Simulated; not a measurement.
All numbers below come from DFT PBE, scalar-relativistic, plane waves, PAW. Settings: cutoff 420 eV, Γ-centred meshes spaced at most about 0.3 Å⁻¹, and about 0.25 Å⁻¹ or finer for metals (2π included), Gaussian smearing. No spin polarisation.

All energies are static (0 K, no zero-point motion).

Question: Which of these relaxed structures of TaIr2PtAu3 is the lowest in energy?
A.

```
Ta Ir Pt Au
1.0
     3.60392    0.00000    0.00000
     0.00000    3.60392    0.00000
     0.00000    0.00000    9.58177
Ta Ir Pt Au
1 2 1 3
Cartesian
  1.8020 1.8020 5.1878
  0.0000 0.0000 6.4269
  0.0000 0.0000 9.0493
  0.0000 0.0000 3.8017
  1.8020 0.0000 1.5980
  0.0000 1.8020 1.5980
  1.8020 1.8020 7.9468
```

B.

```
Ta Ir Pt Au
1.0
     3.91925    0.00000    0.00000
     0.00000    3.91925    0.00000
     0.00000    0.00000    8.16302
Ta Ir Pt Au
1 2 1 3
Direct
  0.00000 0.00000 0.92644
  0.50000 0.00000 0.12726
  0.00000 0.50000 0.12726
  0.50000 0.50000 0.37433
  0.00000 0.00000 0.39734
  0.50000 0.00000 0.66558
  0.00000 0.50000 0.66558
```

C.

```
Ta Ir Pt Au
1.0
     3.91464    0.00000    0.00000
     0.00000    3.91464    0.00000
     0.00000    0.00000    8.19301
Ta Ir Pt Au
1 2 1 3
Direct
  0.50000 0.50000 0.68960
  0.50000 0.00000 0.48969
  0.00000 0.50000 0.48969
  0.50000 0.50000 0.22914
  0.50000 0.00000 0.95378
  0.00000 0.50000 0.95378
  0.00000 0.00000 0.23309
```

Answer: B. The next of these, C, lies 28 meV/atom higher. Forms: B P4mm; C P4mm; A P4mm. Counting all near atoms (those within 1.25 times the shortest distance at each site; a plus sign parts nearer from farther groups; a slash parts the counts of unlike sites): B has Ta 4+4, Ir 10, Pt 12, Au 10/12; C has Ta 4+4, Ir 10, Pt 12, Au 10/12; A has Ta 9, Ir 9/10, Pt 9, Au 8/9. All come from invented guesses.

For metals, differences of a few meV/atom aren't resolved. These runs have no spin–orbit coupling, which can matter for Au, Ir, Pt and Ta. Cells relaxed within their symmetry can be saddle points. Some structure types and database cells were kept out of the candidates from the start, so a known form may be missing.
